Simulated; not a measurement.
Ideal-gas functions of C₃H₄N₂, SMILES `c1c[nH]cn1` at 500 K and 1 bar, from a frequency run at PBE0-D4/def2-TZVP.

Molar mass 68.08 g/mol, point group Cs (symmetry number 1), electronic degeneracy 1, moments of inertia 51.267, 53.152, 104.419 u Å². Harmonic wavenumbers (cm⁻¹, unscaled): 535, 653, 689, 740, 829, 880, 911, 951, 1087, 1109, 1156, 1197, 1288, 1392, 1458, 1524, 1577, 3261, 3263, 3294, 3687.

Use S(trans) = R[1.5 ln M + 2.5 ln T − 1.1517]; rotational temperatures θ = 24.2544 K / I; S(rot) = R[ln(√π/σ · √(T³/θAθBθC)) + 1.5]; for each mode x = 1.438777 ν̃/T, S = R[x/(eˣ − 1) − ln(1 − e⁻ˣ)] and H = RT x/(eˣ − 1); 1 cm⁻¹ = 0.0119627 kJ/mol; R = 8.31446 J/(mol·K).

**Question.** By hand: the entropy, in J/(mol·K).

**Answer.** Translation 172.2. Rotation: θ = 0.4731, 0.4563, 0.2323 K, giving 107.2. Vibration, mode by mode: 5.50, 4.19, 3.86, 3.44, 2.81, 2.51, 2.34, 2.13, 1.56, 1.49, 1.33, 1.21, 0.98, 0.77, 0.66, 0.56, 0.50, 0.01, 0.01, 0.01, 0.00, in all 35.9. Electronic 0.0. Sum 315.3 J/(mol·K).

**Question.** By hand: H − E and G − E in kJ/mol, counted from the electronic energy.

**Answer.** Zero-point energy ½ × 31481 × 0.0119627 = 188.3; thermal vibration 12.8; translation, rotation and pV give 4 RT = 16.6. H − E = 217.7 kJ/mol, and G − E = 217.7 − 500 × 315.3/1000 = 60.1 kJ/mol.

Vibration gives 11 % of the entropy.

Wall-clock times of runs on this molecule (9 atoms): PBE0-D4/def2-TZVP relaxation, 12 s; PBE0-D4/def2-TZVP vibrational analysis, 84 s. They ran on 4 threads of Intel Xeon Platinum 8259CL. The hosts were shared, so the times are rough. The program was a development build.
